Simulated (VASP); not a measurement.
# Rh (Pm-3m) in VASP: notebook

One crystal, Rh, is run at these levels: PBE; tasks: electric field gradients.

Program: VASP 6.6.1. These are calculated values, not measurements. Logs are shortened: lines on timing, memory, paths and dates and some standing lists are left out, and cuts for length are marked.

## (1) The undisturbed crystal

It takes space group Pm-3m (No. 221, cubic). The conventional cell has a = 2.536 Å, b = 2.536 Å, c = 2.536 Å, α = 90.00°, β = 90.00°, γ = 90.00°. Around Rh (site symmetry m-3m) lie 6 Rh at 2.54 Å.

This isn't the form of Rh at room conditions, which is fcc.

## (2) Electric field gradients, PBE (volume scaled by 1.06, PAW files)

Input file INCAR:

```
SYSTEM = Rh
PREC = Accurate ; ENCUT = 520
EDIFF = 1E-8 ; ISMEAR = -1
SIGMA = 0.08 ; LREAL = .FALSE.
LASPH = .TRUE. ; NELM = 60
ALGO = Normal ; ISIF = 2
LWAVE = .FALSE. ; LCHARG = .FALSE.
GGA = PE ; LEFG = .TRUE.
NBANDS = 14
```

Input file KPOINTS:

```
regular mesh
0
G
  14 14 14
  0 0 0
```

Input file POSCAR:

```
Rh
1.0
    2.5858026830      0.0000000000      0.0000000000
    0.0000000000      2.5858026830      0.0000000000
    0.0000000000      0.0000000000      2.5858026830
Rh
1
Direct
    0.0000000000      0.0000000000      0.0000000000
```

Potentials or basis: VASP PAW PBE potentials, release 64 (Rh_pv).

Command:

```
> cat potpaw_PBE.64/Rh_pv/POTCAR > POTCAR
> mpirun -np 1 vasp_std > vasp.out
```

OUTCAR:

```text
SYSTEM = Rh
   PREC = Accurate
   ENCUT = 520
   EDIFF = 1E-8
   ISMEAR = -1
   LREAL = .FALSE.
   LASPH = .TRUE.
   NELM = 60
   ISIF = 2
   GGA = PE

 ion  position               nearest neighbor table
   1  0.000  0.000  0.000-

  LATTYP: Found a simple cubic cell.
 ALAT       =     2.5858026830

  Lattice vectors:

 A1 = (   2.5858026830,   0.0000000000,   0.0000000000)
 A2 = (   0.0000000000,   2.5858026830,   0.0000000000)
 A3 = (   0.0000000000,   0.0000000000,   2.5858026830)

Analysis of symmetry for initial positions (statically):
=====================================================================
 Subroutine PRICEL returns:
 Original cell was already a primitive cell.

 Routine SETGRP: Setting up the symmetry group for a
 simple cubic supercell.

 Subroutine GETGRP returns: Found 48 space group operations
 (whereof 48 operations were pure point group operations)
 out of a pool of 48 trial point group operations.

The static configuration has the point symmetry O_h .

Analysis of symmetry for dynamics (positions and initial velocities):
=====================================================================
 Subroutine PRICEL returns:
 Original cell was already a primitive cell.

 Routine SETGRP: Setting up the symmetry group for a
 simple cubic supercell.

 Subroutine GETGRP returns: Found 48 space group operations
 (whereof 48 operations were pure point group operations)
 out of a pool of 48 trial point group operations.

The dynamic configuration has the point symmetry O_h .

 Subroutine INISYM returns: Found 48 space group operations
 (whereof 48 operations are pure point group operations),
 and found     1 'primitive' translations

----------------------------------------------------------------------------------------

                                     Primitive cell

  volume of cell :      17.2896

  direct lattice vectors                    reciprocal lattice vectors
     2.585802683  0.000000000  0.000000000     0.386727111  0.000000000  0.000000000
     0.000000000  2.585802683  0.000000000     0.000000000  0.386727111  0.000000000
     0.000000000  0.000000000  2.585802683     0.000000000  0.000000000  0.386727111

  length of vectors
     2.585802683  2.585802683  2.585802683     0.386727111  0.386727111  0.386727111

  position of ions in fractional coordinates (direct lattice)
     0.000000000  0.000000000  0.000000000

  ion indices of the primitive-cell ions
   primitive index   ion index
                 1           1

----------------------------------------------------------------------------------------

 KPOINTS: regular mesh

Automatic generation of k-mesh.
 Grid dimensions read from file:
 generate k-points for:   14   14   14

 Generating k-lattice:

  Cartesian coordinates                     Fractional coordinates (reciprocal lattice)
     0.027623365  0.000000000  0.000000000     0.071428571  0.000000000  0.000000000
     0.000000000  0.027623365  0.000000000     0.000000000  0.071428571  0.000000000
     0.000000000  0.000000000  0.027623365     0.000000000  0.000000000  0.071428571

  Length of vectors
     0.027623365  0.027623365  0.027623365

  Shift w.r.t. Gamma in fractional coordinates (k-lattice)
     0.000000000  0.000000000  0.000000000

 Subroutine IBZKPT returns following result:
 ===========================================

 Found    120 irreducible k-points:

 Following reciprocal coordinates:
            Coordinates               Weight
  0.000000  0.000000  0.000000      1.000000
  0.071429  0.000000  0.000000      6.000000
  0.142857  0.000000  0.000000      6.000000
  0.214286  0.000000  0.000000      6.000000
  0.285714  0.000000  0.000000      6.000000
  0.357143  0.000000  0.000000      6.000000
[... 16 lines left out ...]
  0.285714  0.214286  0.000000     24.000000
  0.357143  0.214286  0.000000     24.000000
 [... further k-points ...]
   k-points           NKPTS =    120   k-points in BZ     NKDIM =    120   number of bands    NBANDS=     14
   number of dos      NEDOS =    301   number of ions     NIONS =      1
   total plane-waves  NPLWV =   8000
   dimension x,y,z NGX =    20 NGY =   20 NGZ =   20
   dimension x,y,z NGXF=    40 NGYF=   40 NGZF=   40
   ions per type =               1
   NGX,Y,Z   is equivalent  to a cutoff of  12.86, 12.86, 12.86 a.u.
   NGXF,Y,Z  is equivalent  to a cutoff of  25.72, 25.72, 25.72 a.u.
 SYSTEM =  Rh
   PREC   = accura    normal or accurate (medium, high low for compatibility)
   ISTART =      0    job   : 0-new  1-cont  2-samecut
   ICHARG =      2    charge: 1-file 2-atom 10-const
   ISPIN  =      1    spin polarized calculation?
   LNONCOLLINEAR =      F non collinear calculations
   LSORBIT =      F    spin-orbit coupling
   LASPH  =      T    aspherical Exc in radial PAW
   ENCUT  =  520.0 eV  38.22 Ry    6.18 a.u.   4.81  4.81  4.81*2*pi/ulx,y,z
   NELM   =     60;   NELMIN=  2; NELMDL= -5     # of ELM steps
   EDIFF  = 0.1E-07   stopping-criterion for ELM
   LREAL  =      F    real-space projection
   EDIFFG = 0.1E-06   stopping-criterion for IOM
   NSW    =      0    number of steps for IOM
   IBRION =     -1    ionic relax: 0-MD 1-quasi-New 2-CG
   NFREE  =      0    steps in history (QN), initial steepest desc. (CG)
   ISIF   =      2    stress and relaxation
   ISYM   =      2    0-nonsym 1-usesym 2-fastsym
   POTIM  = 0.5000    time-step for ionic-motion
   TEBEG  =    0.0;   TEEND  =   0.0 temperature during run
   PSTRESS=    0.0 pullay stress
   NELECT =      15.0000    total number of electrons
   NUPDOWN=      -1.0000    fix difference up-down
   EMIN   =  10.00;   EMAX   =-10.00  energy-range for DOS
   EFERMI =   0.00;   METHOD = LEGACY
   ISMEAR =    -1;   SIGMA  =   0.08  broadening in eV -4-tet -1-fermi 0-gaus
   EFERMI_NEDOS =   21; number of points for ismear=-14 and -15
   IALGO  =     38    algorithm
   IMIX   =      4    mixing-type and parameters
     AMIX     =   0.40;   BMIX     =  1.00
     AMIX_MAG =   1.60;   BMIX_MAG =  1.00
  volume/ion in A,a.u.               =      17.29       116.68
  Fermi-wavevector in a.u.,A,eV,Ry     =   1.561385  2.950589 33.169937  2.437922
  Thomas-Fermi vector in A             =   2.664458
   LORBIT       =      0    0 simple, 1 ext, 2 COOP (PROOUT), +10 PAW based schemes
   GGA     = PE    functional components
   LHFCALC =     F    Hartree Fock is set to
   AEXX    =    0.0000 exact exchange contribution
   IVDW    =     0    specifies the selected vdW correction
   LEPSILON=     F    determine dielectric tensor
   LRPA    =     F    only Hartree local field effects (RPA)
 non-spin polarized calculation
  energy-cutoff  :      520.00
  volume of cell :       17.29
 maximum number of plane-waves:       480
 NGX is ok and might be reduce to    20
   NGX =  9   NGY =  9   NGZ =  9

 number of electron      15.0000011 magnetization

 Free energy of the ion-electron system (eV)
  ---------------------------------------------------
  ext. energy  EPLUGINS =         0.00000000
  ---------------------------------------------------
  free energy    TOTEN  =        -6.46149937 eV

  energy without entropy =       -6.42304424  energy(sigma->0) =       -6.44227180

 E-fermi :   8.3164     XC(G=0): -12.4492

 val. band max:        8.3129518864   @ k =   0.3571   0.1429   0.1429
 cond. band min:       8.3210463498   @ k =   0.3571   0.3571   0.1429
 fundamental gap:      0.0080944634
 Fermi energy:         8.3163524290

 k-point     1 :       0.0000    0.0000    0.0000
  band No.  band energies     occupation
      1     -37.6034      2.00000
      2     -37.6034      2.00000
      3     -37.6034      2.00000
      4       1.9638      2.00000
      5       3.6570      2.00000
      6       3.6570      2.00000
      7       8.9839      0.00048
      8       8.9839      0.00048
      9       8.9839      0.00048
     10      24.6764      0.00000
     11      24.6764      0.00000
     12      24.6764      0.00000
     13      29.6595      0.00000
     14      31.5631      0.00000

 k-point     2 :       0.0714    0.0000    0.0000
  band No.  band energies     occupation
      1     -37.6327      2.00000
      2     -37.6009      2.00000
      3     -37.6009      2.00000
      4       2.1024      2.00000
      5       3.6832      2.00000
      6       3.7786      2.00000
      7       8.8725      0.00191
      8       8.8725      0.00191
      9       8.9926      0.00043
     10      23.6865      0.00000
[... 362 lines left out ...]
 k-point    24 :       0.3571    0.2143    0.0000
  band No.  band energies     occupation
      1     -38.0483      2.00000
      2     -37.7850      2.00000
      3     -37.5449      2.00000
      4       4.2804      2.00000
      5       4.9456      2.00000
      6       6.0663      2.00000
      7       7.5281      1.99989
      8       8.3922      0.55854
      9       8.7841      0.00576
     10      16.7444      0.00000
     11      23.0667      0.00000
     12      27.4327      0.00000
     13      29.6717      0.00000
     14      30.6411      0.00000

 [... further k-points ...]
[... 5 lines left out ...]
  --------------------------------------------------------------------------------------
  -------------------------------------------------------------------------------------
  Total       -0.9869931     -0.9869931     -0.9869931     -0.0000000      0.0000000     -0.0000000
  in kB      -91.4615490    -91.4615490    -91.4615490     -0.0000000      0.0000000     -0.0000000
  external PRESSURE =     -91.4615490 kB  Pullay stress =       0.0000000 kB

 VOLUME and BASIS-vectors are now :
 -----------------------------------------------------------------------------
  energy-cutoff  :      520.00
  volume of cell :       17.29
      direct lattice vectors                 reciprocal lattice vectors
     2.585802683  0.000000000  0.000000000     0.386727111  0.000000000  0.000000000
     0.000000000  2.585802683  0.000000000     0.000000000  0.386727111  0.000000000
     0.000000000  0.000000000  2.585802683     0.000000000  0.000000000  0.386727111

 POSITION                                       TOTAL-FORCE (eV/Angst)
 -----------------------------------------------------------------------------------
      0.00000      0.00000      0.00000         0.000000      0.000000      0.000000
 -----------------------------------------------------------------------------------
    total drift:                               -0.000000      0.000000     -0.000000

  FREE ENERGIE OF THE ION-ELECTRON SYSTEM (eV)
  ---------------------------------------------------
  free  energy   TOTEN  =        -6.4614993677 eV

  energy  without entropy=       -6.4230442366  energy(sigma->0) =       -6.44227180

 Electric field gradients (V/A^2)
---------------------------------------------------------------------
 ion       V_xx      V_yy      V_zz      V_xy      V_xz      V_yz
---------------------------------------------------------------------
   1       0.000     0.000     0.000    -0.000    -0.000    -0.000
---------------------------------------------------------------------

 Electric field gradients after diagonalization (V/A^2)
 (convention: |V_zz| > |V_xx| > |V_yy|)
----------------------------------------------------------------------
 ion       V_xx      V_yy      V_zz     asymmetry (V_yy - V_xx)/ V_zz
----------------------------------------------------------------------
   1       0.000     0.000     0.000      -0.401
----------------------------------------------------------------------

           NMR quadrupolar parameters

 Cq : quadrupolar parameter    Cq=e*Q*V_zz/h
 eta: asymmetry parameters     (V_yy - V_xx)/ V_zz
 Q  : nuclear electric quadrupole moment in mb (millibarn)
----------------------------------------------------------------------
 ion       Cq(MHz)       eta       Q (mb)
----------------------------------------------------------------------
   1       0.000      -0.401       1.000
----------------------------------------------------------------------
```

Wall time 12 s (1 thread of AMD EPYC 9R45 (Zen 5), shared host); peak memory 0.11 GiB.

What came out:

```yaml
Free_energy: -6.4615 eV
Pressure: -9.1 GPa
Band_gap_on_the_k_mesh: none (metal or under the smearing width)
```

Levels at points of the mesh, in eV from the Fermi level:
| k point | band 4 | band 5 | band 6 | band 7 | band 8 | band 9 | band 10 | band 11 |
| --- | --- | --- | --- | --- | --- | --- | --- | --- |
| (0.00, 0.00, 0.00) | -6.35 | -4.66 | -4.66 | 0.67 | 0.67 | 0.67 | 16.36 | 16.36 |
| (0.50, 0.00, 0.00) | -4.09 | -4.01 | -1.22 | -1.22 | 0.15 | 0.85 | 5.72 | 17.40 |
| (0.50, 0.50, 0.00) | -5.04 | -3.35 | -0.86 | -0.86 | 2.07 | 5.49 | 5.49 | 12.62 |
| (0.50, 0.50, 0.50) | -4.01 | -4.01 | -4.01 | 2.19 | 2.19 | 10.30 | 11.50 | 11.50 |

Electric field gradients, principal values (V/Å²):
```
atom    Vxx    Vyy    Vzz
1 Rh  0.000  0.000  0.000
```

## (3) Electric field gradients, PBE (volume scaled by 0.98, PAW files)

Input file INCAR:

```
SYSTEM = Rh
  PREC = Accurate
  ENCUT = 520
  EDIFF = 1E-8
  ISMEAR = -1
  SIGMA = 0.08
  LREAL = .FALSE.
  LASPH = .TRUE.
  NELM = 100
  ALGO = Normal
  ISIF = 2
  LWAVE = .FALSE.
  LCHARG = .FALSE.
  GGA = PE
  LEFG = .TRUE.
  NBANDS = 14
```

KPOINTS is that of step 2.

Input file POSCAR:

```
Rh
1.0
    2.5190422513      0.0000000000      0.0000000000
    0.0000000000      2.5190422513      0.0000000000
    0.0000000000      0.0000000000      2.5190422513
Rh
1
Direct
    0.0000000000      0.0000000000      0.0000000000
```

Potentials or basis: VASP PAW PBE potentials, release 64 (Rh_pv).

Command:

```
> cat potpaw_PBE.64/Rh_pv/POTCAR > POTCAR
> mpirun -np 1 vasp_std > vasp.out
```

OUTCAR:

```text
SYSTEM = Rh
   PREC = Accurate
   ENCUT = 520
   EDIFF = 1E-8
   ISMEAR = -1
   LREAL = .FALSE.
   LASPH = .TRUE.
   NELM = 100
   ISIF = 2
   GGA = PE

 ion  position               nearest neighbor table
   1  0.000  0.000  0.000-

  LATTYP: Found a simple cubic cell.
 ALAT       =     2.5190422513

  Lattice vectors:

 A1 = (   2.5190422513,   0.0000000000,   0.0000000000)
 A2 = (   0.0000000000,   2.5190422513,   0.0000000000)
 A3 = (   0.0000000000,   0.0000000000,   2.5190422513)

[... 613 lines left out ...]
    total drift:                               -0.000000      0.000000     -0.000000

  FREE ENERGIE OF THE ION-ELECTRON SYSTEM (eV)
  ---------------------------------------------------
  free  energy   TOTEN  =        -6.4864114377 eV

  energy  without entropy=       -6.4525301120  energy(sigma->0) =       -6.46947077

 Electric field gradients (V/A^2)
---------------------------------------------------------------------
 ion       V_xx      V_yy      V_zz      V_xy      V_xz      V_yz
---------------------------------------------------------------------
   1       0.000    -0.000     0.000    -0.000    -0.000     0.000
---------------------------------------------------------------------

 Electric field gradients after diagonalization (V/A^2)
 (convention: |V_zz| > |V_xx| > |V_yy|)
----------------------------------------------------------------------
 ion       V_xx      V_yy      V_zz     asymmetry (V_yy - V_xx)/ V_zz
----------------------------------------------------------------------
   1      -0.000     0.000     0.000       0.567
----------------------------------------------------------------------

           NMR quadrupolar parameters

 Cq : quadrupolar parameter    Cq=e*Q*V_zz/h
 eta: asymmetry parameters     (V_yy - V_xx)/ V_zz
 Q  : nuclear electric quadrupole moment in mb (millibarn)
----------------------------------------------------------------------
 ion       Cq(MHz)       eta       Q (mb)
----------------------------------------------------------------------
   1       0.000       0.567       1.000
----------------------------------------------------------------------
```

Wall time 12 s (1 thread of AMD EPYC 9R45 (Zen 5), shared host); peak memory 0.11 GiB.

What came out:

```
Free energy            : -6.4864 eV
Pressure               : 3.9 GPa
Band gap on the k mesh : none (metal or under the smearing width)
```

Electric field gradients, principal values (V/Å²):
```csv
atom,Vxx,Vyy,Vzz
1 Rh,0.000,0.000,0.000
```
